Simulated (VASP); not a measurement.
Wanted: the native input for a VASP 6.6.1 run.

| Quantity | Value |
| --- | --- |
| Task | vibrations by finite differences |
| Functional | PBE |
| Potentials or basis | VASP PAW PBE potentials, release 64 (Mo) |
| Cutoff | 520 eV |
| k mesh | 18 × 18 × 18 |
| Occupations | gaussian, width 0.1 eV |
| Spin | no spin polarisation |
| Ions in elastic constants | relaxed |
| Further INCAR settings | ALGO = Normal; EDIFF = 1e-08; IBRION = 6; POTIM = 0.015; NSW = 1; ISIF = 3 |

The structure of Mo lies in POSCAR:

```
Mo                                      
1.0
   -1.5387420306      1.5387420306      1.5387420306
    1.5387420306     -1.5387420306      1.5387420306
    1.5387420306      1.5387420306     -1.5387420306
  Mo            
     1
Direct
     0.0000000000000000    0.0000000000000000    0.0000000000000000
```

One way to write it, as run:

INCAR

```
SYSTEM = Mo
ALGO = Normal
EDIFF = 1E-8
ENCUT = 520
GGA = PE
IBRION = 6
ISIF = 3
ISMEAR = 0
LASPH = .True.
LCHARG = .False.
LREAL = .False.
LWAVE = .False.
NELM = 100
NFREE = 2
NSW = 1
POTIM = 0.015
PREC = Accurate
SIGMA = 0.1
```

KPOINTS

```
k-points
0
Gamma
  18 18 18
  0 0 0
```

Potentials or basis: VASP PAW PBE potentials, release 64 (Mo).

Command:

```bash
$ cat potpaw_PBE.64/Mo/POTCAR > POTCAR
$ mpirun -np 1 vasp_std > vasp.out
```

It gave:

| Quantity | Value |
| --- | --- |
| Elastic constants C11, C12, C44 | 631, 227, 133 GPa |
| Voigt bulk modulus | 362 GPa |

Pressure term: the cell is under a pressure of 22.0 GPa, the mean of the first three numbers on the first "in kB" line of OUTCAR. With IBRION = 6, VASP's tables follow a convention in which the nine constants of the upper-left block (C11, C12, …, C33) lack the cell's pressure, while stability, moduli and sound speeds follow from the slopes of stress against strain, which include it. So 22.0 GPa was added to those nine, and the others, such as C44, are unchanged. That makes C11 631 GPa in place of 609, and the Voigt bulk modulus 362 GPa in place of 340.

Caveat: elastic constants of metals need much finer meshes, so these are rough.

Run time: 6.5 min on 1 thread of Intel(R) Xeon(R) Platinum 8488C (Sapphire Rapids) (shared host), peak memory 0.4 GiB.
